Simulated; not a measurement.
## Energy ranking of Mo2W3 structures

Computed with an electronic-structure code, DFT PBE, scalar-relativistic, plane waves, PAW. Settings: cutoff 420 eV, Γ-centred meshes spaced at most about 0.3 Å⁻¹, and about 0.25 Å⁻¹ or finer for metals (2π included), Gaussian smearing. No spin polarisation.

The zero of energy is the elements' standard structures at the same level; no fitted shifts are applied.

These are static total energies at zero pressure. The comparison covers the computed candidates alone. The k mesh leaves some 4 meV/atom of noise in the energy of each metallic cell. These runs have no spin–orbit coupling, which can matter for W.

Invented guesses were relaxed alike, and ends that match in structure were merged. ΔE counts from the first row. Coordination counts all near atoms (those within 1.25 times the shortest distance at each site; a plus sign parts nearer from farther groups). The ends were matched against large subsets of the Crystallography Open Database and the Materials Project, so a missing match doesn't prove that a structure is unreported.

```tsv
#	reached from	type and space group	atoms	Å³/atom	coordination	ΔE (meV/atom)	gap on mesh (eV)	in databases	checks
1	a cell proposed by chemical analogy	P4/m (No. 83)	10	16.0	Mo 8+6, W 8+6	0	0.00	no match	-
2	a cell proposed by chemical analogy	I4/mmm (No. 139)	5	16.0	Mo 8+6, W 8+6	0	0.00	no match	-
3	a cell proposed by chemical analogy	Fmmm (No. 69)	5	16.0	Mo 8+6, W 8+6	1	0.00	no match	-
4	a cell proposed by chemical analogy	R-3m (No. 166)	5	16.0	Mo 8+6, W 8+6	1	0.00	no match	-
5	Mo and W ordered on bcc sites	R-3m (No. 166)	5	16.0	Mo 8+6, W 8+6	4	0.00	no match	no imaginary mode at Γ (other wave vectors untested)
6	a cell proposed by chemical analogy	I4/mmm (No. 139)	5	16.0	Mo 8+6, W 8+6	5	0.00	no match	-
7	Mo and W ordered on fcc sites	I4/mmm (No. 139)	5	16.4	Mo 4+8, W 4+8	371	0.00	no match	-
```

The first two are tied within the noise. The first: Space group P4/m (No. 83), tetragonal, a = 7.092 Å, c = 3.180 Å. Around Mo lie 8 W at 2.75 Å, 5 Mo at 3.17–3.18 Å and 1 W at 3.17 Å; around W on a site of symmetry m lie 6 Mo at 2.75 Å, 2 W at 2.75 Å and 6 W at 3.16–3.18 Å; W on a site of symmetry 4/m is surrounded by 8 W at 2.75 Å, 4 Mo at 3.17 Å and 2 W at 3.18 Å; W on a second site of symmetry 4/m has 8 Mo at 2.75 Å and 6 W at 3.17–3.18 Å. Its energy over the elements is 0.00 eV/atom. The formation energy is too near zero to say whether this cell lies below the elements. An observed structure of this formula, if there is one, may be missing.

```xyz
10
Lattice="7.0916 0.0000 0.0000 0.0000 7.0916 0.0000 0.0000 0.0000 3.1797" Properties=species:S:1:pos:R:3 pbc="T T T"
Mo    2.8351    5.6710    0.0000
Mo    4.2565    1.4206    0.0000
Mo    5.6710    4.2565    0.0000
Mo    1.4206    2.8351    0.0000
W     4.9600    6.3823    1.5898
W     0.0000    0.0000    0.0000
W     6.3823    2.1316    1.5898
W     0.7093    4.9600    1.5898
W     3.5458    3.5458    1.5898
W     2.1316    0.7093    1.5898
```

The second: Space group I4/mmm (No. 139), tetragonal, a = 3.173 Å, c = 15.883 Å. Mo is surrounded by 8 W at 2.75 Å, 5 Mo at 3.17 Å and 1 W at 3.18 Å; W on a site of symmetry 4mm is surrounded by 4 Mo at 2.75 Å, 4 W at 2.75 Å, 5 W at 3.17 Å and 1 Mo at 3.18 Å; around W on a site of symmetry 4/mmm lie 8 Mo at 2.75 Å and 6 W at 3.17 Å. Counting all near atoms, the first and the second both have Mo 8+6, W 8+6. Cells relaxed within their symmetry can be saddle points.
